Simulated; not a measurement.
**Structures of CsTa3: which is lowest?**

Plane-wave DFT with scalar-relativistic PAW potentials, cutoff 420 eV, Γ-centred meshes chosen by cell and gap, Gaussian smearing with energies taken to zero width. Every cell was relaxed (cell and atoms) in a run of its own, within the symmetry of its start. Functional: PBE.

Relaxed structures (starts from databases or built by putting these elements on another compound's sites):
A. Pm-3n, 8 atoms in the computed cell, a = 5.492 Å; sites (symmetry × multiplicity) Cs m-3. × 2, Ta -4m.2 × 6; start: built
B. Pm-3m, 4 atoms in the computed cell, a = 4.406 Å; sites (symmetry × multiplicity) Cs m-3m × 1, Ta 4/mm.m × 3; start: built

Q: Rank them by energy. Could pressure change the order?

A:
| structure | group | E − E(lowest) (meV/atom) | V (Å³/atom) | gap on mesh (eV) |
| --- | --- | --- | --- | --- |
| A | Pm-3n | 0.0 | 20.70 | 0.00 |
| B | Pm-3m | 182 | 21.38 | 0.00 |

A is lowest, 182 meV/atom under B. The lowest is also the densest of these, so pressure wouldn't bring one of the others in at first order. Other structures may lie lower than all of these, and vibrations aren't counted.

Spin-orbit coupling is left out, which matters for the bands of heavy elements.

Time and hardware: of two timed runs behind this (PBE cell relaxation; inputs of 4 to 8 atoms), the shorter took 38 s of wall time and the longer 1.7 min, on one thread of Intel Xeon Platinum 8259CL (Skylake/Cascade Lake). The hosts were shared with other jobs. The program was a development build.
